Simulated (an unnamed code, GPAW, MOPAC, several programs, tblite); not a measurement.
**What each method gives for InBi (honeycomb monolayer)**

InBi (honeycomb monolayer), relaxed with r2SCAN in the unnamed code, was computed with several methods. In-plane lattice: a = 4.749 Å, b = 4.749 Å, γ = 120.0°; thickness between the outer nuclei 0.83 Å. Around In lie 3 Bi at 2.87 Å; around Bi lie 3 In at 2.87 Å. Spin-unpolarised throughout. Whether this structure exists isn't addressed.

```cif
data_structure
_symmetry_space_group_name_H-M 'P 1'
_symmetry_Int_Tables_number 1
_cell_length_a 4.7487
_cell_length_b 4.7487
_cell_length_c 24.6000
_cell_angle_alpha 90.000
_cell_angle_beta 90.000
_cell_angle_gamma 120.000
_cell_volume 480.42
loop_
_atom_site_label
_atom_site_type_symbol
_atom_site_fract_x
_atom_site_fract_y
_atom_site_fract_z
_atom_site_occupancy
In1 In 0.33333 0.66667 0.31638 1
Bi1 Bi 0.66667 0.33333 0.35029 1
```
Two periodic directions, a and b.

Gaps and times are for a single point on this cell. Times are rough, from shared hosts (Intel Xeon 6975P-C), and each method has its own mesh and cell size. PM6 (MOPAC): levels, charges or heat of formation failed a check of plausibility, so no values are given. PM6 (MOPAC), PM7 (MOPAC), GFN2-xTB (tblite) treat a cluster of cells at its zone centre, which samples few k points: where these miss a band edge, the gap comes out too large for that reason alone. Gaps from k meshes are read at a limited set of points (mesh, symmetry points, PBE's band edges), so each method's own least gap may be somewhat smaller. xTB and the PM methods were fitted mostly to molecules, and can miss a solid's gap by electronvolts. Minimal bases can be far off for gaps. GLLB-SC's gap includes the derivative discontinuity. d marks a direct gap, i an indirect one (no mark: not told apart), a dash a value that wasn't computed or didn't pass its checks.

```
                              method              kind  gap (eV)  atoms computed  processor time
                         PM6 (MOPAC)    semi-empirical         –               8
                         PM7 (MOPAC)    semi-empirical      5.94               8
                   GFN2-xTB (tblite)     tight binding      0.81               8
light PBE (260 eV and a coarse mesh)  light plane-wave    0.12 d               2           2.4 s
              PBE/single zeta (GPAW)       small basis    0.28 d               2
                                 PBE         semilocal    0.19 d               2           7.2 s
                              r2SCAN         semilocal    0.45 d               2            18 s
                      GLLB-SC (GPAW)   model potential      0.49               2
```

Against r2SCAN (0.45 eV) and with closed or daggered gaps left aside, the nearest gap at the points sampled is that of GLLB-SC (GPAW) (+0.04 eV) and the farthest that of PM7 (MOPAC) (+5.49 eV). r2SCAN is only a yardstick of convenience: semilocal gaps usually lie below measured ones, which GLLB-SC and hybrids aim to mend.

Runs without a result: GFN1-xTB (tblite) (single point).

Spin-orbit coupling is left out; in compounds of Pb, Bi, Tl or Hg it can lower a gap by up to about 1 eV, split its edges or invert the bands.
